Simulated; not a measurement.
Theory: DFT PBE, scalar-relativistic, plane waves, PAW. All cells share a 420 eV cutoff and Γ-centred k meshes spaced about 0.3 Å⁻¹ or finer (0.25 for metals, 2π included). Collinear spin where magnetic atoms keep a moment.

These are static total energies at zero pressure.

Two forms of FeRe2Ge2P were relaxed alike.

A. (ferromagnetic moments up to 1.3 μB)

```cif
data_structure
_symmetry_space_group_name_H-M 'P-4m2'
_symmetry_Int_Tables_number 115
_cell_length_a 3.2896
_cell_length_b 3.2896
_cell_length_c 7.8369
_cell_angle_alpha 90.000
_cell_angle_beta 90.000
_cell_angle_gamma 90.000
_cell_volume 84.81
loop_
_atom_site_label
_atom_site_type_symbol
_atom_site_symmetry_multiplicity
_atom_site_Wyckoff_symbol
_atom_site_fract_x
_atom_site_fract_y
_atom_site_fract_z
_atom_site_occupancy
Fe1 Fe 1 a 0.00000 0.00000 0.00000 1
Re1 Re 2 g 0.50000 0.00000 0.74622 1
Ge1 Ge 2 g 0.50000 0.00000 0.39972 1
P1 P 1 b 0.50000 0.50000 0.00000 1
```

B. (ferromagnetic moments up to 1.1 μB)

```cif
data_structure
_symmetry_space_group_name_H-M 'P4mm'
_symmetry_Int_Tables_number 99
_cell_length_a 4.2223
_cell_length_b 4.2223
_cell_length_c 5.2988
_cell_angle_alpha 90.000
_cell_angle_beta 90.000
_cell_angle_gamma 90.000
_cell_volume 94.46
loop_
_atom_site_label
_atom_site_type_symbol
_atom_site_symmetry_multiplicity
_atom_site_Wyckoff_symbol
_atom_site_fract_x
_atom_site_fract_y
_atom_site_fract_z
_atom_site_occupancy
Fe1 Fe 1 b 0.50000 0.50000 0.99200 1
Re1 Re 2 c 0.00000 0.50000 0.74156 1
Ge1 Ge 2 c 0.00000 0.50000 0.24144 1
P1 P 1 a 0.00000 0.00000 0.54199 1
```

Problem. Which is lower in energy, and by how much?

Solution. A is lower, by 196 meV/atom. A has space group P-4m2 (No. 115), 14.1 Å³/atom and no gap on its mesh; B has space group P4mm (No. 99), 15.7 Å³/atom and no gap. Counting Ge or P atoms around Fe and Re (for each partner element, those within 1.25 times its shortest distance or 1.15 times the sum of covalent radii, where it is the nearest in units of that sum or under 1.3), A has Fe 4, Re 7 and B has Fe 4, Re 4. The denser one is the lower, and pressure would at first widen the difference. Both come from trial cells of a structure search.

These runs have no spin–orbit coupling, which can matter for Re. The magnetic state reached may not be the lowest. Cells relaxed within their symmetry can be saddle points. Some candidate types were left out of the draw beforehand, so a known form may be missing.

Of two of the runs behind this (PBE cell relaxation; inputs of 6 atoms), the shorter needed 5.5 min of wall time and the longer 7.4 min, on one thread of Arm Neoverse V2. Launch command: `dft run input.yaml --threads 1 --pin off --max-ram 2560MiB --backend cpu --events-out ev --progress --plain --runs-dir out`. The hosts were shared, so the times are rough. The program was a development build.
